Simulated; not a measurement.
Computed with DFT PBE, scalar-relativistic, plane waves, PAW. All cells share a 420 eV cutoff and Γ-centred k meshes spaced at most about 0.3 Å⁻¹ (about 0.25 or finer for metals, 2π included). No spin polarisation.

All energies are static (0 K, no zero-point motion).

Two relaxed structures of Ta₂F:

1.

```xyz
3
Lattice="3.2015 0.0000 0.0000 -1.6007 2.7726 0.0000 0.0000 0.0000 5.7793" Properties=species:S:1:pos:R:3 pbc="T T T"
Ta    0.0000    1.8484    1.9529
Ta    1.6007    0.9242    3.8265
F     0.0000    0.0000    0.0000
```

2.

```xyz
3
Lattice="3.0195 -1.3961 0.0000 3.0195 1.3961 0.0000 -1.6211 0.0000 5.9159" Properties=species:S:1:pos:R:3 pbc="T T T"
Ta    2.2289    0.0000    4.9079
Ta    2.1890    0.0000    1.0079
F    -0.8106    0.0000    2.9579
```

Task: Which would you expect to be lower, and how large is the difference?

Result: Cell 2 is lower, by 223 meV/atom. Cell 1 has the anti-cadmium iodide type, space group P-3m1 (No. 164), 17.1 Å³/atom and no gap on its mesh; cell 2 has space group C2/m (No. 12), 16.6 Å³/atom and no gap. Counting F atoms around Ta (those within 1.25 times the shortest such distance or 1.15 times the sum of covalent radii; the shortest distance is added where it is long for a bond), cell 1 has Ta 3 from 2.7 Å and cell 2 has Ta 2. In cell 1, Ta is surrounded by 3 Ta at 2.63 Å, 3 F at 2.69 Å and 6 Ta at 3.20 Å; F has 6 Ta at 2.69 Å and 6 F at 3.20 Å. In cell 2, Ta is surrounded by 2 F at 2.40 Å, 1 Ta at 2.61 Å, 4 Ta at 2.79–2.80 Å and 4 Ta at 3.33 Å; F has 4 Ta at 2.40 Å and 2 F at 2.79 Å. Both come from invented guesses.

These runs have no spin–orbit coupling, which can matter for Ta. In P-3m1, C2/m an odd number of electrons in the primitive cell allows no gap without spin; a larger cell or a magnetic state could open one. A magnetic state wasn't ruled out in cells without spin, among them P-3m1, C2/m. Cells relaxed within their symmetry can be saddle points.
